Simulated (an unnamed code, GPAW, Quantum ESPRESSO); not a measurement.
# The valence band of CuI as photoemission sees it, part 2 of 9

Aim: the valence spectrum of CuI from He I to hard X-rays, and which orbitals make each feature.

unnamed code, Quantum ESPRESSO 7.5 and GPAW 26.7.0; DFT, PBEsol, plane-wave PAW, default files, scalar-relativistic (the session's first sound run).

So far. Step 2 (Self-consistent run, DOS and bands): At this level the gap is 1.01 eV on the path.

The database entry behind the starting cell differs from later determinations by our own check (about 0.15 % long (mineral sample)), so it need not match the best structure at ambient conditions.

## Step 3: With spin–orbit coupling

This step: DFT, PBEsol, plane-wave PAW, default files, with spin-orbit coupling (unnamed code).

Spin–orbit coupling splits and shifts levels of heavy atoms, so the bands are solved again with spinors.

input.yaml

```yaml
crystal:
  lattice:
    - [0.0, 3.0315, 3.0315]
    - [3.0315, 0.0, 3.0315]
    - [3.0315, 3.0315, 0.0]
  atoms:
    - { symbol: I, position: [0.0, 0.0, 0.0] }
    - { symbol: Cu, position: [0.75, 0.75, 0.75] }
kpoints:
  mp_grid: { grid: [8, 8, 8] }
  band_path:
    path:
      - [[0.0, 0.0, 0.0], [-0.5, -0.5, 0.0], [-0.375, -0.375, 0.25]]
      - [[-0.375, 0.0, 0.375], [0.0, 0.0, 0.0], [0.0, 0.0, 0.5], [-0.5, -0.25, 0.25], [-0.5, -0.5, 0.0]]
    npoints: 15
scf:
  occupations: { method: fermi_dirac, width: 0.02 }
  n_extra_bands: 16
hamiltonian:
  xc: pbesol
  pseudopotentials: { kind: paw_fr }
output:
  forces: true
  stress: true
  dos:
    projected: true
    de: 0.05
    e_range: [-28, 12]
    nscf_kmesh: { grid: [14, 14, 14] }
    method: { smearing: { sigma: 0.08, scheme: gaussian } }
  fatbands: true
magnetization:
  noncollinear: true
  spin_orbit: true
```

On the command line:

```sh
$ dft run input.yaml --threads 4 --pin off --max-ram 8192MiB --backend cpu --events-out ev --progress --plain --runs-dir out
```

Numbers of over 12 decimals in the logs are rounded to 6 here.

What it wrote:

```text
[...]
non-collinear run that drives no moment, with spin-orbit: no starting moment large enough to seed its density (crystal.atoms[].spin), no starting occupations that ask for one, no magnetisation constraint and no magnetic field, so the semilocal B_xc is pinned to zero
Crystal: 2 atoms, lattice volume = 55.719 Å³
Basis set: ecut = 420 eV, 1067 PW (Γ), exchange–correlation on 60×60×60 points (8 copies of the dense FFT grid, shifted against one another)
Bands: 52, of which v1, the nominal top of the filled ones, is band 36 counted from 1 (35 counted from 0)
Symmetry: 24 space group operations + 24 with time reversal
[...]
k-points: 29 of 512 (time reversal used)
Projection manifold: j_resolved (fully-relativistic pseudo-atomic orbitals)
[...]
SCF iter   1: F=—  HF=-14025.514403 eV  |F-HF|=—  |Δ(HF+E_count)|=         —  Δρ=7.14e-2  dr2=3.16e0  dr2_m=0.00e0 (ungated)  ethr=3.10e-3  |M|=0.00e0 ∫|m|=0.00e0 μB  |m|>n=0.0e0 m-floor=0.0e0 τ_xc=0.0e0  β_m=0.30  ⟨swp⟩=9.6  Hψ=8526  notcnv=0  defer=67
[...]
SCF iter   9: F=-14024.582222 eV  HF=-14024.582222 eV  |F-HF|=1.93e-9  |Δ(HF+E_count)|=   1.67e-7  Δρ=2.05e-6  dr2=3.27e-9  dr2_m=0.00e0 (ungated)  ethr=2.78e-10  |M|=0.00e0 ∫|m|=0.00e0 μB  |m|>n=0.0e0 m-floor=0.0e0 τ_xc=0.0e0  ⟨swp⟩=12.2  Hψ=8543  notcnv=0
SCF 1 converged in 9 iterations: F = -14024.582222 eV  dr2 = 3.27e-9
[...]
NSCF: frozen V_eff on 92 k-points
[...]
SCF converged after 9 iterations
Magnetization: |M| = 0.0000 μB,  M = (+0.0000, +0.0000, +0.0000) μB
Absolute magnetization: 0.0000 μB (∫|m|)
  site 0: m = (+0.0000, +0.0000, +0.0000) μB, |m| = 0.0000 μB  (R = 1.08 Å)
  site 1: m = (+0.0000, +0.0000, +0.0000) μB, |m| = 0.0000 μB  (R = 1.08 Å)
Free energy (F): -14024.582222 eV
[...]
Internal energy: -14024.582222 eV  (E = F + TS)
E sigma→0 (E₀):  -14024.582222 eV
Fermi energy:    8.597246 eV
[...]
--- Stress (GPa, compression-positive) ---
       -2.528009       0.000000      -0.000000
       -0.000000      -2.528009       0.000000
       -0.000000       0.000000      -2.528009
  P = ⅓ Tr σ = -2.5280 GPa (-25.280 kbar)
--- Band table (eV; the first three rows and the last of 29) ---
  k-point 0: bands = [... 32 lower, 8.1659, 8.1659, 8.1659, 8.1659, 9.0146, 9.0146, 12.7882, 12.7882, ... 12 higher]
  k-point 1: bands = [... 32 lower, 7.7864, 7.7864, 8.0132, 8.0544, 9.7411, 9.7411, 12.7269, 12.7269, ... 12 higher]
  k-point 2: bands = [... 32 lower, 7.5297, 7.5297, 7.7121, 7.7770, 10.1835, 10.1835, 13.3168, 13.3168, ... 12 higher]
  k-point 28: bands = [... 32 lower, 6.4015, 6.4140, 6.7067, 6.7946, 12.1934, 12.5568, 12.6388, 12.6469, ... 12 higher]
```

The job ended after 64 s (4 threads of Arm Neoverse N1, shared host; peak memory 0.68 GiB).

This step gave:

- free energy: -14024.5822 eV
- Fermi energy: 8.597 eV
- pressure: -2.528 GPa
- gap on the k-mesh: 0.8486 eV
- gap on the path: 0.8486 eV
- least direct gap on the path: 0.8486 eV

The electronic bands at the labelled points (eV, zero at the valence-band maximum; v1 is the highest filled band, c1 the lowest empty one):

```tsv
point	v4	v3	v2	v1	c1	c2	c3	c4
Γ	0.00	0.00	0.00	0.00	0.85	0.85	4.62	4.62
0.53 of the way	-1.19	-1.19	-1.04	-1.04	2.96	2.96	3.11	3.11
X	-1.72	-1.72	-1.58	-1.58	2.44	2.44	2.68	2.68
0.47 of the way	-1.79	-1.64	-1.56	-1.53	2.59	2.61	3.04	3.14
U	-1.78	-1.60	-1.44	-1.36	2.84	2.85	4.28	4.50
jump to K	-1.78	-1.60	-1.44	-1.36	2.84	2.85	4.28	4.50
0.53 of the way	-1.19	-1.12	-0.52	-0.47	2.69	2.84	4.59	4.67
Γ	0.00	0.00	0.00	0.00	0.85	0.85	4.62	4.62
0.53 of the way	-0.67	-0.67	-0.49	-0.43	2.02	2.02	5.20	5.20
L	-0.94	-0.94	-0.80	-0.80	1.91	1.91	5.20	5.20
0.53 of the way	-1.54	-1.48	-1.23	-1.17	3.27	3.46	4.40	4.41
W	-1.76	-1.75	-1.46	-1.37	4.03	4.39	4.47	4.48
0.47 of the way	-1.76	-1.72	-1.52	-1.44	3.16	3.22	3.32	3.45
X	-1.72	-1.72	-1.58	-1.58	2.44	2.44	2.68	2.68
```

Of the projections kept (I s, I p, Cu s, Cu d, not projected), the largest for each band there; the rest of the weight can lie on other orbitals:

```tsv
point	v4	v3	v2	v1	c1	c2	c3	c4
Γ	I p 0.53	I p 0.53	I p 0.53	I p 0.53	Cu s 0.76	Cu s 0.76	not projected 1.00	not projected 1.00
X	Cu d 0.89	Cu d 0.89	Cu d 0.84	Cu d 0.84	not projected 0.97	not projected 0.97	Cu s 0.43	Cu s 0.43
U	Cu d 0.85	Cu d 0.92	Cu d 0.78	Cu d 0.79	not projected 0.60	not projected 0.65	not projected 0.54	not projected 0.55
K	Cu d 0.85	Cu d 0.92	Cu d 0.78	Cu d 0.79	not projected 0.60	not projected 0.65	not projected 0.54	not projected 0.55
Γ	I p 0.53	I p 0.53	I p 0.53	I p 0.53	Cu s 0.76	Cu s 0.76	not projected 1.00	not projected 1.00
L	Cu d 0.68	Cu d 0.68	Cu d 0.54	Cu d 0.54	Cu s 0.59	Cu s 0.59	not projected 0.98	not projected 0.98
```

Maxima picked by a test of local sharpness, so broad peaks and shoulders can be missing; peaks within 0.45 eV of a curve's cut are left out. Valence peaks, by row:

```tsv
photon energy (eV)	binding energy (eV)	height (% of the maximum within 13 eV)	main shell	its share (%)
21.2	5.516	40.59	I 5p	96.03
21.2	3.816	86.96	I 5p	84.64
21.2	2.016	100	Cu 3d	93.38
40.8	5.416	4.997	I 5p	62.79
40.8	3.766	20.42	Cu 3d	70.85
40.8	2.016	100	Cu 3d	99.42
100	3.766	15.47	Cu 3d	93.95
100	2.016	100	Cu 3d	99.88
1487	13.62	14.55	I 5s	96.16
1487	5.466	18	I 5p	81.71
1487	3.816	41.97	I 5p	66.3
1487	2.016	100	Cu 3d	96.88
5415	13.62	67.94	I 5s	98.05
5415	5.516	56.77	I 5p	87.44
5415	3.816	100	I 5p	93.73
5415	1.966	46.86	Cu 3d	74.43
5415	1.266	50.59	I 5p	65.63
```

Spectra as before, but with a recipe of its own (widths, and in some runs the light), which changes peak heights and what is resolved: Gaussian 0.2 eV, Lorentzian 0.05 eV plus 0.08 times the binding energy, unpolarised light, analyser at 60°, Fermi edge at 300 K; some photon energies differ too.

The two runs compared:

```tsv
quantity	this run	base run	difference
gap on the path (eV)	0.8486	1.0071	-0.159
least direct gap on the path (eV)	0.8486	1.0071	-0.159
gap on the k-mesh (eV)	0.84864	1.0071	-0.158
```

The two runs differ clearly in the gap on the path: 0.849 eV against 1.01 eV.

## Step 4: With a Hubbard U

This step: DFT, PBEsol+U, plane-wave PAW, default files, scalar-relativistic (unnamed code).

Semilocal functionals spread d and f electrons too much; a Hubbard U localises them.

input.yaml, the sections that differ from step 3:

```yaml
scf:
  occupations: { method: fermi_dirac, width: 0.02 }
  n_extra_bands: 8
hamiltonian:
  xc: pbesol
  pseudopotentials: { kind: paw }
  hubbard: [{ species: Cu, l: d, u_eff: 6 }]
output:
  forces: true
  stress: true
  dos:
    projected: true
    de: 0.05
    e_range: [-28, 12]
    nscf_kmesh: { grid: [14, 14, 14] }
  fatbands: true
# crystal, kpoints: as in step 3
# magnetization: removed
```

What it wrote:

```text
I: projections on atomic orbitals take those of the free atom [Kr] 4d10 5s2 5p5, of charge +0.00 (hamiltonian.pseudopotentials.projection_atoms); the dataset's partial waves leave at most 9.4e-6 of an orbital's norm unspanned inside its sphere
Cu: projections on atomic orbitals take those of the free atom [Ne] 3s2 3p6 3d10 4s1, of charge +0.00 (hamiltonian.pseudopotentials.projection_atoms); the dataset's partial waves leave at most 2.0e-6 of an orbital's norm unspanned inside its sphere
[...]
Crystal: 2 atoms, lattice volume = 55.719 Å³
Basis set: ecut = 420 eV, 1067 PW (Γ), exchange–correlation on 60×60×60 points (8 copies of the dense FFT grid, shifted against one another)
Bands: 26, of which v1, the nominal top of the filled ones, is band 18 counted from 1 (17 counted from 0)
Symmetry: 24 space group operations
[...]
k-points: 29 of 512 (time reversal used)
[...]
SCF iter   1: F=—  HF=-14022.120489 eV  |F-HF|=—  |Δ(HF+E_count)|=         —  Δρ=7.27e-2  dr2=3.33e0  ethr=3.10e-3  ⟨swp⟩=5.4  Hψ=3628  notcnv=0
[...]
SCF iter   8: F=-14021.061212 eV  HF=-14021.061212 eV  |F-HF|=3.28e-9  |Δ(HF+E_count)|=   3.17e-8  Δρ=4.03e-6  dr2=5.42e-9  ethr=2.78e-10  ⟨swp⟩=10.8  Hψ=4088  notcnv=0
SCF 1 converged in 8 iterations: F = -14021.061212 eV  dr2 = 5.42e-9
[...]
SCF converged after 8 iterations
Free energy (F): -14021.061212 eV
[...]
Internal energy: -14021.061212 eV  (E = F + TS)
E sigma→0 (E₀):  -14021.061212 eV
Fermi energy:    8.092423 eV
[...]
--- Stress (GPa, compression-positive) ---
       -1.555774       0.000000      -0.000000
        0.000000      -1.555774       0.000000
       -0.000000       0.000000      -1.555774
  P = ⅓ Tr σ = -1.5558 GPa (-15.558 kbar)
--- Band table (eV; the first three rows and the last of 29) ---
  k-point 0: bands = [... 14 lower, 3.5349, 7.1034, 7.1034, 7.1034, 9.0594, 12.8817, 12.8817, 12.8817, ... 4 higher]
  k-point 1: bands = [... 14 lower, 3.5293, 6.2577, 6.9682, 6.9682, 9.7505, 12.7516, 13.0988, 13.0988, ... 4 higher]
  k-point 2: bands = [... 14 lower, 3.5282, 5.0104, 6.6658, 6.6658, 10.2248, 13.3971, 13.4328, 13.4328, ... 4 higher]
  k-point 28: bands = [... 14 lower, 3.7744, 3.8953, 4.5137, 5.0317, 12.5173, 12.5819, 13.9664, 14.3125, ... 4 higher]
Occupation matrices written to <dir>
```

The job ended after 12 s (4 threads; peak memory 0.41 GiB; 46 s of CPU time).

Numbers from this step:

| Property | Result |
| --- | --- |
| free energy | -14021.0612 eV |
| Fermi energy | 8.092 eV |
| pressure | -1.556 GPa |
| gap on the k-mesh | 1.956 eV |
| share of occupied states in no projected shell | 0.0084 of the occupied states in the window |
| gap on the path | 1.956 eV |
| least direct gap on the path | 1.956 eV |

Electronic bands along the path, in eV, zero at the valence-band maximum; v1 is the highest filled band, c1 the lowest empty one:

```tsv
point	v4	v3	v2	v1	c1	c2	c3	c4
Γ	-3.57	0.00	0.00	0.00	1.96	5.78	5.78	5.78
0.53 of the way	-3.52	-1.95	-1.21	-1.21	4.05	4.19	7.83	7.89
X	-3.48	-3.09	-2.09	-2.09	3.50	3.75	9.97	10.64
0.47 of the way	-3.44	-3.20	-2.27	-1.99	3.67	4.17	9.32	9.95
U	-3.54	-3.27	-2.49	-1.67	3.93	5.49	8.37	8.76
jump to K	-3.54	-3.27	-2.49	-1.67	3.93	5.49	8.37	8.76
0.53 of the way	-3.54	-2.11	-1.30	-0.40	3.87	5.71	6.46	6.47
Γ	-3.57	0.00	0.00	0.00	1.96	5.78	5.78	5.78
0.53 of the way	-3.57	-2.24	-0.48	-0.48	3.13	6.35	6.35	6.46
L	-3.54	-3.39	-0.83	-0.83	2.99	6.31	6.31	8.15
0.53 of the way	-3.51	-3.30	-2.01	-1.38	4.47	5.49	7.08	8.35
W	-3.33	-3.21	-2.59	-2.07	5.41	5.48	6.86	7.21
0.47 of the way	-3.36	-3.26	-2.35	-2.08	4.29	4.46	8.51	8.61
X	-3.48	-3.09	-2.09	-2.09	3.50	3.75	9.97	10.64
```

Of the projections kept (I s, I p, Cu s, Cu d, not projected), the largest for each band there; the rest of the weight can lie on other orbitals:

```tsv
point	v4	v3	v2	v1	c1	c2	c3	c4
Γ	Cu d 1.00	I p 0.77	I p 0.77	I p 0.77	Cu s 0.75	not projected 1.00	not projected 1.00	not projected 1.00
X	Cu d 1.00	Cu d 0.69	I p 0.75	I p 0.75	not projected 0.99	Cu s 0.45	not projected 0.72	not projected 0.98
U	Cu d 1.00	Cu d 0.94	I p 0.52	I p 0.74	not projected 0.65	not projected 0.56	not projected 0.85	not projected 0.98
K	Cu d 1.00	Cu d 0.94	I p 0.52	I p 0.74	not projected 0.65	not projected 0.56	not projected 0.85	not projected 0.98
Γ	Cu d 1.00	I p 0.77	I p 0.77	I p 0.77	Cu s 0.75	not projected 1.00	not projected 1.00	not projected 1.00
L	Cu d 1.00	Cu d 0.96	I p 0.76	I p 0.76	Cu s 0.60	not projected 0.99	not projected 0.99	not projected 0.94
```

Maxima picked by a test of local sharpness, so broad peaks and shoulders can be missing; peaks within 0.45 eV of a curve's cut are left out. Valence peaks, by row:

```tsv
photon energy (eV)	binding energy (eV)	height (% of the maximum within 13 eV)	main shell	its share (%)
21.2	4.257	100	I 5p	50.54
21.2	3.557	88.27	Cu 3d	85.56
21.2	1.607	52.77	I 5p	82.46
40.8	4.207	70.34	Cu 3d	92.57
40.8	3.557	100	Cu 3d	98.59
1487	12.61	23.9	I 5s	95.11
1487	4.257	86.53	Cu 3d	70.14
1487	3.557	100	Cu 3d	92.87
1487	1.757	33.46	I 5p	61.66
2150	12.61	42.52	I 5s	96.52
2150	4.257	100	Cu 3d	55.54
2150	3.557	97.28	Cu 3d	87.36
2150	1.707	47.94	I 5p	74.86
5950	12.61	100	I 5s	98.17
5950	4.357	95.74	I 5p	78.68
5950	1.507	68.12	I 5p	92.38
```

Spectra as before, but with a recipe of its own (widths, and in some runs the light), which changes peak heights and what is resolved: Gaussian 0.3 eV, Lorentzian 0.2 eV plus 0.05 times the binding energy, linear light, analyser at 54.7°, Fermi edge at 300 K; some photon energies differ too.

Side by side:

```tsv
quantity	this run	base run	difference
gap on the path (eV)	1.956	1.0071	0.949
least direct gap on the path (eV)	1.956	1.0071	0.949
gap on the k-mesh (eV)	1.9560	1.0071	0.949
```

One result that differs is the gap on the path, 1.96 eV against 1.01 eV.

## Step 5: With LDA

This step: DFT, LDA, plane-wave PAW, default files, scalar-relativistic (unnamed code).

The run is repeated with LDA on the same cell, to see how much the levels hang on the functional.

Edit input.yaml of step 4 so:

```diff
@@ -19,5 +19,4 @@
 hamiltonian:
-  xc: pbesol
+  xc: lda
   pseudopotentials: { kind: paw }
-  hubbard: [{ species: Cu, l: d, u_eff: 6 }]
 output:
```

What it wrote:

```text
[...]
Crystal: 2 atoms, lattice volume = 55.719 Å³
Basis set: ecut = 420 eV, 1067 PW (Γ)
Bands: 26, of which v1, the nominal top of the filled ones, is band 18 counted from 1 (17 counted from 0)
Symmetry: 24 space group operations
[...]
k-points: 29 of 512 (time reversal used)
[...]
SCF iter   1: F=—  HF=-13911.724613 eV  |F-HF|=—  |Δ(HF+E_count)|=         —  Δρ=1.04e-2  dr2=2.65e-2  ethr=1.77e-3  ⟨swp⟩=6.2  Hψ=3786  notcnv=0
[...]
SCF iter   6: F=-13911.717197 eV  HF=-13911.717197 eV  |F-HF|=3.51e-10  |Δ(HF+E_count)|=   3.88e-7  Δρ=4.27e-6  dr2=5.91e-9  ethr=2.78e-10  ⟨swp⟩=8.7  Hψ=4313  notcnv=0
SCF 1 converged in 6 iterations: F = -13911.717197 eV  dr2 = 5.91e-9
[...]
SCF converged after 6 iterations
Free energy (F): -13911.717197 eV
[...]
Internal energy: -13911.717197 eV  (E = F + TS)
E sigma→0 (E₀):  -13911.717197 eV
Fermi energy:    8.252792 eV
[...]
--- Stress (GPa, compression-positive) ---
       -4.424157      -0.000000      -0.000000
        0.000000      -4.424157       0.000000
       -0.000000       0.000000      -4.424157
  P = ⅓ Tr σ = -4.4242 GPa (-44.242 kbar)
--- Band table (eV; the first three rows and the last of 29) ---
  k-point 0: bands = [... 14 lower, 5.8650, 7.7728, 7.7728, 7.7728, 8.7106, 12.6457, 12.6457, 12.6457, ... 4 higher]
  k-point 1: bands = [... 14 lower, 5.8588, 7.1112, 7.6547, 7.6547, 9.4465, 12.5130, 12.8640, 12.8640, ... 4 higher]
  k-point 2: bands = [... 14 lower, 5.8557, 6.4486, 7.3948, 7.3948, 9.9088, 13.1468, 13.2007, 13.2007, ... 4 higher]
  k-point 28: bands = [... 14 lower, 5.8179, 5.9466, 6.1155, 6.4702, 12.2280, 12.3594, 13.7111, 14.0811, ... 4 higher]
```

It took 11 s on 4 threads; peak memory 0.37 GiB; 41 s of CPU time.

This step gave:

| Property | Result |
| --- | --- |
| free energy | -13911.7172 eV |
| Fermi energy | 8.253 eV |
| pressure | -4.424 GPa |
| gap on the k-mesh | 0.9378 eV |
| share of occupied states in no projected shell | 0.0099 of the occupied states in the window |
| gap on the path | 0.9378 eV |
| least direct gap on the path | 0.9378 eV |

Electronic bands along the path, in eV, zero at the valence-band maximum; v1 is the highest filled band, c1 the lowest empty one:

```tsv
point	v4	v3	v2	v1	c1	c2	c3	c4
Γ	-1.91	0.00	0.00	0.00	0.94	4.87	4.87	4.87
0.53 of the way	-1.86	-1.21	-0.97	-0.97	3.13	3.26	6.91	6.99
X	-1.85	-1.82	-1.54	-1.54	2.61	2.84	9.00	9.68
0.47 of the way	-1.86	-1.84	-1.53	-1.48	2.77	3.25	8.37	9.03
U	-1.88	-1.77	-1.56	-1.28	3.02	4.56	7.45	7.85
jump to K	-1.88	-1.77	-1.56	-1.28	3.02	4.56	7.45	7.85
0.53 of the way	-1.89	-1.32	-1.02	-0.34	2.89	4.80	5.55	5.57
Γ	-1.91	0.00	0.00	0.00	0.94	4.87	4.87	4.87
0.53 of the way	-1.92	-1.39	-0.41	-0.41	2.14	5.45	5.45	5.54
L	-1.88	-1.84	-0.72	-0.72	2.03	5.41	5.41	7.22
0.53 of the way	-1.90	-1.78	-1.39	-1.06	3.52	4.59	6.16	7.44
W	-1.96	-1.83	-1.66	-1.30	4.46	4.59	5.94	6.31
0.47 of the way	-1.94	-1.83	-1.61	-1.38	3.39	3.53	7.58	7.68
X	-1.85	-1.82	-1.54	-1.54	2.61	2.84	9.00	9.68
```

Of the projections kept (I s, I p, Cu s, Cu d, not projected), the largest for each band there; the rest of the weight can lie on other orbitals:

```tsv
point	v4	v3	v2	v1	c1	c2	c3	c4
Γ	Cu d 1.00	Cu d 0.51	Cu d 0.51	Cu d 0.51	Cu s 0.76	not projected 0.99	not projected 0.99	not projected 0.99
X	Cu d 0.91	Cu d 1.00	Cu d 0.84	Cu d 0.84	not projected 0.97	Cu s 0.44	not projected 0.71	not projected 0.98
U	Cu d 1.00	Cu d 0.93	Cu d 0.90	Cu d 0.76	not projected 0.63	not projected 0.55	not projected 0.85	not projected 0.98
K	Cu d 1.00	Cu d 0.93	Cu d 0.90	Cu d 0.76	not projected 0.63	not projected 0.55	not projected 0.85	not projected 0.98
Γ	Cu d 1.00	Cu d 0.51	Cu d 0.51	Cu d 0.51	Cu s 0.76	not projected 0.99	not projected 0.99	not projected 0.99
L	Cu d 1.00	Cu d 0.96	Cu d 0.59	Cu d 0.59	Cu s 0.59	not projected 0.98	not projected 0.98	not projected 0.94
```

Side by side:

```tsv
quantity	this run	base run	difference
gap on the path (eV)	0.9378	1.0071	-0.0693
least direct gap on the path (eV)	0.9378	1.0071	-0.0693
gap on the k-mesh (eV)	0.93780	1.0071	-0.0693
```

The two runs differ clearly in the gap on the k-mesh: 0.938 eV against 1.01 eV.

At this level the gap is 0.94 eV on the path.

[end of part 2 of 9]

[Logs are printed without paths, hosts, clocks, repeated set-up lines and the standing remarks that a program may print on its own settings, such as how far it seeks lower states.]

[Hosts, paths, dates, database ids (printed as entryN), source tags and the programs' standing remarks are cut or masked in the printed files.]

[Maps of the electrostatic potential energy from the unnamed code leave out the sawtooth potential of an applied field or a dipole correction, so their vacuum need not be flat; work functions include it.]

[Peak lists hold at most the 14 tallest peaks of each spectrum; further lines can be left out.]
